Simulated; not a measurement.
# ZrO2 with phosphorus replacing O — gradients around a point defect

Defect: phosphorus replacing O, cell charge -1, 24 atoms; a supercell of ZrO2 (fluorite type, Fm-3m) built from a computed structure from the Materials Project (it need not be an observed phase), with the ions relaxed around the defect (PBE).

```cif
data_Zr8PO15
_symmetry_space_group_name_H-M 'F-43m'
_symmetry_Int_Tables_number 216
_cell_length_a 10.1803
_cell_length_b 10.1803
_cell_length_c 10.1803
_cell_angle_alpha 90.000
_cell_angle_beta 90.000
_cell_angle_gamma 90.000
loop_
_atom_site_label
_atom_site_type_symbol
_atom_site_symmetry_multiplicity
_atom_site_Wyckoff_symbol
_atom_site_fract_x
_atom_site_fract_y
_atom_site_fract_z
Zr1 Zr 16 e 0.3683 0.1317 0.3683
Zr4 Zr 16 e 0.8773 0.8773 0.6227
P P 4 a 0.5000 0.0000 0.5000
O10 O 24 g 0.7500 0.0035 0.7500
O16 O 4 b 0.0000 0.5000 0.0000
O17 O 4 d 0.7500 0.7500 0.7500
O18 O 24 f 0.0000 0.7379 0.0000
O24 O 4 c 0.2500 0.2500 0.2500
```

One atom of each set is listed; the run and its k-mesh use a cell of 24 atoms with edges of 7.20, 7.20, 7.20 Å.

Method: Kohn–Sham DFT, r2SCAN, plane waves and PAW, scalar-relativistic, 500 eV cutoff, Γ-centred 3×3×3 k-points, Fermi–Dirac smearing 0.01 eV, cell charge -1.

Conventions: |V_zz| ≥ |V_yy| ≥ |V_xx|, η = (V_xx − V_yy)/V_zz, C_Q = eQV_zz/h.

Moments used: Q(91Zr) = -176.0 mb; Q(17O) = -25.58 mb. A dash for C_Q marks nuclei without such a moment.

Problem. List the sites by distance from the defect with their parameters.

Solution. The run is not spin-polarised.

```tsv
site	atoms alike	distance (Å)	V_zz (10²¹ V/m²)	η	C_Q (MHz)
P	1	0.00	0.00	–	–
Zr1	4	2.32	-8.09	0.00	34.4
O18	6	2.67	0.86	0.96	-0.533
O10	6	3.60	0.43	0.69	-0.267
Zr4	4	4.23	0.31	0.00	-1.34
O17	1	4.41	0.00	–	0
O24	1	4.41	0.00	–	0
O16	1	5.09	0.00	–	0
```

In the pure host every site is cubic and has no gradient, so all of these come from the defect and its images.

The impurity has 4 Zr at 2.32 Å.

The defect repeats with the cell of 24 atoms, so it feels its images. O10, Zr4, O17, O24 and O16 lie about as near to a second image as to the first, so V_zz and η there (zeros too) aren't those beside a lone defect. The relaxation keeps the site symmetry -43m of the start, so the impurity can't leave its site; a start off the site could end lower. This high-symmetry form of ZrO2 is unstable when cold, to shifts of the oxygen columns, towards the tetragonal form. The symmetry of the cell holds that distortion back, wholly or in part, and it would change the field gradients, the more the larger the distortion. A uniform background compensates the cell's charge. Without spin–orbit coupling (the program notes it for Zr) the gradients can shift by some per cent, and by up to a factor of two, as the program warns. The cell keeps the host's lattice, and with the defect in it the r2SCAN pressure is 14 GPa (in a charged cell this depends on the convention for the mean potential). Where η is near 1 the sign of V_zz means little.

The run took 51 s of wall time (51 s of CPU time) and 1.1 GiB at its peak, on 1 thread of Arm Neoverse V1 (aarch64; 8 cores open to the job, memory cap 2.5 GiB, no GPU), a shared host with a load of 0.2 a core.
